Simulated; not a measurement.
Theory: DFT PBE, scalar-relativistic, plane waves, PAW. All cells share a 420 eV cutoff and Γ-centred k meshes spaced about 0.3 Å⁻¹ or finer (0.25 for metals, 2π included). Collinear spin where magnetic atoms keep a moment.

Structures of Mg3TiCu4, relaxed with PBE:

A. (no moments)

```cif
data_structure
_symmetry_space_group_name_H-M 'P4/mmm'
_symmetry_Int_Tables_number 123
_cell_length_a 6.3389
_cell_length_b 6.3389
_cell_length_c 3.0862
_cell_angle_alpha 90.000
_cell_angle_beta 90.000
_cell_angle_gamma 90.000
_cell_volume 124.01
loop_
_atom_site_label
_atom_site_type_symbol
_atom_site_symmetry_multiplicity
_atom_site_Wyckoff_symbol
_atom_site_fract_x
_atom_site_fract_y
_atom_site_fract_z
_atom_site_occupancy
Mg1 Mg 1 b 0.00000 0.00000 0.50000 1
Mg2 Mg 2 e 0.50000 0.00000 0.50000 1
Ti1 Ti 1 d 0.50000 0.50000 0.50000 1
Cu1 Cu 4 j 0.73589 0.73589 0.00000 1
```

B. (ferromagnetic moments up to 1.0 μB)

```cif
data_structure
_symmetry_space_group_name_H-M 'Im-3m'
_symmetry_Int_Tables_number 229
_cell_length_a 6.2755
_cell_length_b 6.2755
_cell_length_c 6.2755
_cell_angle_alpha 90.000
_cell_angle_beta 90.000
_cell_angle_gamma 90.000
_cell_volume 247.14
loop_
_atom_site_label
_atom_site_type_symbol
_atom_site_symmetry_multiplicity
_atom_site_Wyckoff_symbol
_atom_site_fract_x
_atom_site_fract_y
_atom_site_fract_z
_atom_site_occupancy
Mg1 Mg 6 b 0.50000 0.00000 0.00000 1
Ti1 Ti 2 a 0.00000 0.00000 0.00000 1
Cu1 Cu 8 c 0.25000 0.25000 0.25000 1
```

With PBE the energies per atom relative to A are: B +62 meV.

Question: Does r2SCAN, as single points on these cells at 500 eV, keep the order?

Answer: The order stays A < B.

```tsv
cell	group	coarse PBE screen (meV/atom, to 10)	PBE, fine mesh (meV/atom)	r2SCAN at the PBE cell (meV/atom)	r2SCAN pressure (GPa)	gap PBE (eV)	gap r2SCAN (eV)
A	P4/mmm	0	0	0	-2.6	0.00	0.00
B	Im-3m	10	62	48	-2.1	0.00	0.00
```

Energies count from A, gaps are read on the mesh, and pressure is positive in compression.

Trial moments fell under 0.15 μB along the way in P4/mmm; another start might hold them. With atoms moved at random, A came back. B had no clear such test and can be a saddle point.

Wall times, where recorded: PBE single point (8 atoms), 63 s on one thread; r2SCAN single point (2 runs, 8 atoms), 79 s to 4.5 min each on one thread; PBE cell relaxation (2 runs, 8 atoms), 2.3 to 6.6 min each on one thread; PBE phonon run, 14 min on 3 threads. They ran on Arm Neoverse V1. Launch command of the longest: `dft run input.yaml --threads 3 --pin off --max-ram 7680MiB --backend cpu --events-out ev --progress --plain --runs-dir out`. Each time covers all that its run computed. The hosts were shared with other jobs. The program was a development build.
